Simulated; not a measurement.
All numbers below come from an electronic-structure code, DFT PBE, scalar-relativistic, plane waves, PAW. Several structures of Hf4Cl were relaxed, and the powder pattern of one of them was computed from 10° to 70° in 2θ (λ = 1.5406 Å; lines under 1 % are left out).

Cu Kα1 powder pattern (kinematic, no thermal factors).
```json
{"2θ (°)": "10.85", "relative intensity": "69"}
{"2θ (°)": "21.79", "relative intensity": "1"}
{"2θ (°)": "23.40", "relative intensity": "51"}
{"2θ (°)": "28.11", "relative intensity": "22"}
{"2θ (°)": "32.94", "relative intensity": "28"}
{"2θ (°)": "34.26", "relative intensity": "77"}
{"2θ (°)": "35.85", "relative intensity": "45"}
{"2θ (°)": "39.38", "relative intensity": "100"}
{"2θ (°)": "44.42", "relative intensity": "16"}
{"2θ (°)": "46.47", "relative intensity": "42"}
{"2θ (°)": "46.87", "relative intensity": "4"}
{"2θ (°)": "47.86", "relative intensity": "8"}
{"2θ (°)": "52.66", "relative intensity": "13"}
{"2θ (°)": "55.19", "relative intensity": "7"}
{"2θ (°)": "55.91", "relative intensity": "9"}
{"2θ (°)": "58.13", "relative intensity": "24"}
{"2θ (°)": "60.04", "relative intensity": "21"}
{"2θ (°)": "66.23", "relative intensity": "20"}
{"2θ (°)": "66.56", "relative intensity": "26"}
{"2θ (°)": "67.81", "relative intensity": "14"}
{"2θ (°)": "68.92", "relative intensity": "3"}
{"2θ (°)": "69.09", "relative intensity": "1"}
```

**Question.** Which structure gives it?
A.

```cif
data_structure
_symmetry_space_group_name_H-M 'I4/mmm'
_symmetry_Int_Tables_number 139
_cell_length_a 3.9056
_cell_length_b 3.9056
_cell_length_c 16.3018
_cell_angle_alpha 90.000
_cell_angle_beta 90.000
_cell_angle_gamma 90.000
_cell_volume 248.66
loop_
_atom_site_label
_atom_site_type_symbol
_atom_site_symmetry_multiplicity
_atom_site_Wyckoff_symbol
_atom_site_fract_x
_atom_site_fract_y
_atom_site_fract_z
_atom_site_occupancy
Hf1 Hf 4 e 0.00000 0.00000 0.39258 1
Hf2 Hf 4 d 0.00000 0.50000 0.25000 1
Cl1 Cl 2 a 0.00000 0.00000 0.00000 1
```

B.

```cif
data_structure
_symmetry_space_group_name_H-M 'Pm-3m'
_symmetry_Int_Tables_number 221
_cell_length_a 4.7636
_cell_length_b 4.7636
_cell_length_c 4.7636
_cell_angle_alpha 90.000
_cell_angle_beta 90.000
_cell_angle_gamma 90.000
_cell_volume 108.10
loop_
_atom_site_label
_atom_site_type_symbol
_atom_site_symmetry_multiplicity
_atom_site_Wyckoff_symbol
_atom_site_fract_x
_atom_site_fract_y
_atom_site_fract_z
_atom_site_occupancy
Hf1 Hf 3 d 0.50000 0.00000 0.00000 1
Hf2 Hf 1 b 0.50000 0.50000 0.50000 1
Cl1 Cl 1 a 0.00000 0.00000 0.00000 1
```

C.

```cif
data_structure
_symmetry_space_group_name_H-M 'Im-3m'
_symmetry_Int_Tables_number 229
_cell_length_a 6.0847
_cell_length_b 6.0847
_cell_length_c 6.0847
_cell_angle_alpha 90.000
_cell_angle_beta 90.000
_cell_angle_gamma 90.000
_cell_volume 225.28
loop_
_atom_site_label
_atom_site_type_symbol
_atom_site_symmetry_multiplicity
_atom_site_Wyckoff_symbol
_atom_site_fract_x
_atom_site_fract_y
_atom_site_fract_z
_atom_site_occupancy
Hf1 Hf 8 c 0.25000 0.25000 0.75000 1
Cl1 Cl 2 a 0.00000 0.00000 0.00000 1
```

**Answer.** A. Its strongest line, at 2θ = 39.38°, has d = λ/(2 sin θ) = 2.286 Å and is the (1 1 4) reflection of the conventional I4/mmm cell with a = 3.906 Å, c = 16.302 Å. The others have their strongest lines at 32.5° (B); 29.3° (C).

The cells needn't be stable.
